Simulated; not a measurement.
**Trial structures of TiInS3: starts and ends**

Method: DFT PBE, scalar-relativistic, plane waves, PAW. All cells share a 420 eV cutoff and Γ-centred k meshes spaced at most about 0.3 Å⁻¹ (about 0.25 or finer for metals, 2π included). Collinear spin in cells that started with moments and kept them past the coarse steps, no spin elsewhere.

Each guess was relaxed in cell and atoms at zero pressure, within the symmetry of its start. Temperature and zero-point effects are left out. Coordination counts S atoms around In and Ti (those within 1.25 times the shortest such distance or 1.15 times the sum of covalent radii, 1.27 where that leaves under three; the shortest distance is added where it exceeds 1.18 times the sum of covalent radii).

```csv
guess,made from,start group,V start (Å³/atom),end group,V end (Å³/atom),coordination at the end,gap on mesh (eV),largest moment (μB),E over the lowest end (meV/atom)
1,SrTiO3 type,Pm-3m,18.4,Pm-3m (cubic perovskite),21.8,"Ti 6, In 12 from 3.4 Å",0,-,0
2,Ti3TlC type,Pm-3m,19.2,Pm-3m (cubic perovskite),24.2,"Ti 12 from 3.5 Å, In 6",0,1.8,991
3,RbNbO3 type,P4mm,17.9,P4mm,24.3,"Ti 4, In 5",0,0.8,165
4,random cell,P4/mmm,22.8,?,?,?,?,?,?
```

Guess 4 as it starts:

```
Ti In S
1.0
     4.15672    0.00000    0.00000
     0.00000    4.15672    0.00000
     0.00000    0.00000    6.61222
Ti In S
1 1 3
Cartesian
  2.0784 2.0784 3.3061
  0.0000 0.0000 0.0000
  0.0000 0.0000 1.8267
  0.0000 0.0000 4.7855
  0.0000 0.0000 3.3061
```

Q: Fill in the missing row: what does this guess relax into, and where does it rank?

A: It ends in space group P4/mmm (No. 123), with a = 3.393 Å, c = 10.008 Å, 23.0 Å³/atom and no gap, without spin. It lies 0.69 eV/atom over the lowest end, above guess 3 and below guess 2. Counting S atoms around In and Ti, this end has Ti 4, In 2 and the lowest (guess 1) has Ti 6, In 12 from 3.4 Å. This end holds S–S units of three or more atoms (shortest 2.24 Å); in the lowest (guess 1) the shortest S–S distance is 3.38 Å.

```
CELL_PARAMETERS angstrom
3.39342 0.00000 0.00000
0.00000 3.39342 0.00000
0.00000 0.00000 10.00795
ATOMIC_POSITIONS crystal
Ti 0.50000 0.50000 0.50000
In 0.00000 0.00000 0.00000
S 0.00000 0.00000 0.27668
S 0.00000 0.00000 0.72332
S 0.00000 0.00000 0.50000
```

The zero of energy is the elements' standard structures at the same level; no fitted shifts are applied.

Q: Is the lowest end bound against the elements?

A: Yes: its formation energy is −0.64 eV/atom. It lies below the elements, which doesn't yet make it stable against other compounds or structures.

Weakly bound directions are ill-defined at this level, which has no dispersion term (P4mm), and this can change margins and order among such cells. In Pm-3m at 21.8 Å³/atom, P4/mmm an odd number of electrons in the primitive cell allows no gap without spin; a larger cell or a magnetic state could open one. The reference form of S is held partly by dispersion forces, which this level lacks. Another magnetic order may lie lower. Cells relaxed within their symmetry can be saddle points. A lower structure may well exist outside this small set. Some types were kept out of the candidates beforehand, so the set may lack a known form.

Cost: 4 of the runs behind this (PBE cell relaxation; inputs of 5 atoms) needed 39 s to 13 min of wall time each, on one thread of Intel Xeon at 2.5 GHz (Skylake/Cascade Lake). Launch command: `dft run input.yaml --threads 1 --pin off --max-ram 2560MiB --backend cpu --events-out ev --progress --plain --runs-dir out`. The hosts were shared, so the times are rough. The program was a development build.
